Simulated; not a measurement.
## InP under strain: In-115 NMR of the central transition

Cell: a COD entry, relaxed with PBE at fixed cell and then changed (z stretched by 3 %, ions relaxed).

```yaml
crystal:
  lattice:
    - [0.00000, 2.93435, 3.02238]
    - [2.93435, 0.00000, 3.02238]
    - [2.93435, 2.93435, 0.00000]
  atoms:
    - { symbol: In, position: [0.00000, 0.00000, 0.00000] }
    - { symbol: P, position: [0.25000, 0.25000, 0.25000] }
```

Atoms are numbered from 1 in the order listed; like atoms form one site, named after its first atom.

Method: Kohn–Sham DFT, PBE, plane waves and PAW, scalar-relativistic, 420 eV cutoff, Γ-centred 13×13×13 k-points, Fermi–Dirac smearing 0.02 eV.

In-115 has I = 9/2 and Q = 772.0 mb (Pyykkö 2018); at 11.7 T its Larmor frequency is ν₀ = 109.8 MHz (from the bare nuclear moment; shielding lowers the observed one by a per cent or two). Only the quadrupole interaction is simulated: positions count from each site's isotropic chemical shift, and J coupling is left out, as are shift anisotropy and dipolar coupling, which fast spinning averages.

Question: Simulate the second-order pattern (fast magic-angle spinning, Gaussian broadening 0.4 kHz) of site In (4 P at 2.57 Å).

Answer: The calculation gives C_Q = -21.2 MHz and η = 0.00, so ν_Q = 0.885 MHz and the centre of gravity lies at -52.0 ppm (-5.71 kHz).

offset (kHz), height and a bar:
```
   -14.77          0 
   -14.19          4 #
   -13.60          6 ##
   -13.02          6 ##
   -12.44          6 ##
   -11.85          6 ##
   -11.27          7 ##
   -10.69          7 ##
   -10.11          7 ##
    -9.52          9 ###
    -8.94         79 ########################
    -8.36         74 ######################
    -7.78         53 ################
    -7.19         47 ##############
    -6.61         44 #############
    -6.03         43 #############
    -5.44         43 #############
    -4.86         45 #############
    -4.28         47 ##############
    -3.70         53 ################
    -3.11         64 ###################
    -2.53        100 ##############################
    -1.95         85 ##########################
    -1.37          1
```

An axis of threefold or higher order runs through In, so V_zz lies along it and η is zero.

Without spin–orbit coupling (the program notes it for In) the gradients can shift by some per cent, and by up to a factor of two, as the program warns. With a gap of 0.5 eV on this mesh, the gradients can still move by some per cent as the k-mesh gets denser.

The run behind this (2 atoms in its input) took 17 s of wall time on one thread of Intel Xeon Platinum 8488C (Sapphire Rapids), with a peak memory of 0.57 GiB. The command was `dft run input.yaml --threads 1 --pin off --max-ram 3072MiB --backend cpu --events-out ev --progress --plain --runs-dir out`. The host was shared, and the program was a development build.
